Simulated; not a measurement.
# LaSe (rocksalt): exact exchange against the cheap answer (a further series)

The task here is to estimate one member of a computed series from the others.

Computed with an electronic-structure code (DFT at several levels, plane waves, PAW, unless a step's input says otherwise).

## Starting point

Symmetry: Fm-3m, No. 225, cubic system. The conventional cell has a = 6.048 Å, b = 6.048 Å, c = 6.048 Å, α = 90.00°, β = 90.00°, γ = 90.00°. Around La (site symmetry m-3m) lie 6 Se at 3.02 Å. Se (site symmetry m-3m) has 6 La at 3.02 Å as nearest neighbours.

Structure file:

```
CELL_PARAMETERS angstrom
0.00000 3.02400 3.02400
3.02400 0.00000 3.02400
3.02400 3.02400 0.00000
ATOMIC_POSITIONS crystal
La 0.50000 0.50000 0.50000
Se 0.00000 0.00000 0.00000
```

At PBE, an earlier run found 2.03 GPa for this cell of 27.653 Å³/atom (6×6×6 mesh), metallic.

The cell stays fixed from here on.

Levels to run, all on a 6×6×6 mesh: PBE0 form (fraction 0.35); PBE0; revPBE0. Hardware: 4 threads of Intel Xeon Platinum 8175M at 2.50GHz (Skylake/Cascade Lake), shared host.

An earlier series ran PBE on this mesh: volume 27.653 Å³/atom, pressure 2.03 GPa, metallic.

The first run:

Contents of input.yaml:

```yaml
crystal:
  lattice:
    - [0.0, 3.0240000793, 3.0240000793]
    - [3.0240000793, 0.0, 3.0240000793]
    - [3.0240000793, 3.0240000793, 0.0]
  atoms:
    - { symbol: La, position: [0.5, 0.5, 0.5] }
    - { symbol: Se, position: [0.0, 0.0, 0.0] }
basis:
  ecutwfc: 420
  ecutrho_ratio: 4
kpoints:
  mp_grid: { grid: [6, 6, 6] }
hamiltonian:
  xc: { exchange: pbe, correlation: pbe, exx: { coeff: 0.35 } }
scf:
  occupations: { method: gaussian, width: 0.05 }
  n_extra_bands: 9
output:
  forces: true
  stress: true
  eigenvalues: true
  populations: true
  hubbard: { sites: [{ species: La, l: f }] }
  dos: { projected: true, de: 0.02 }
```

Run with:

```console
dft run input.yaml --threads 4 --pin off --max-ram 6144MiB --backend cpu --events-out ev --progress --plain --runs-dir out
```

Among the steps run: PBE0 form (fraction 0.35); PBE0; revPBE0.

One of the session's tables, all rows but one given; the rest of the session is left out.

```
                    level  pressure (GPa)
     PBE (earlier series)             2.0
PBE0 form (fraction 0.35)             0.7
                     PBE0               ?
                  revPBE0             2.0
```

**Question.** Estimate the row for PBE0.

**Answer.** pressure (GPa): 1.0. In the column «pressure (GPa)» it lies between PBE0 form (fraction 0.35) (0.7) and PBE (earlier series) (2.0).

Every hybrid shown leaves the cell metallic on this mesh. «metal» means no gap on the mesh; bands that overlap can still move apart without opening one. Gaps are over this coarse mesh alone, and total energies of different levels can't be compared. Spin polarisation wasn't allowed in this run. The program warned that the SCF threshold is loose for the stress of this hybrid run. For a metal under a hybrid functional this mesh is coarse.

To keep in mind: Warnings in the runs' records: filled band counts differ across k points, stress scf threshold loose, stress exchange threshold loose.

Run times: 5 timed runs behind this (inputs of 2 atoms) took 4.7 to 34 s of wall time each (median 31 s), on 4 threads of Intel Xeon Platinum 8175M (Skylake/Cascade Lake). Among them: PBE single point (2 runs), 4.7 to 4.9 s each; PBE0 single point, 31 s; revPBE0 single point, 32 s. Each time covers all that its run computed. The machines were shared, so the times are rough. The program was a development build.
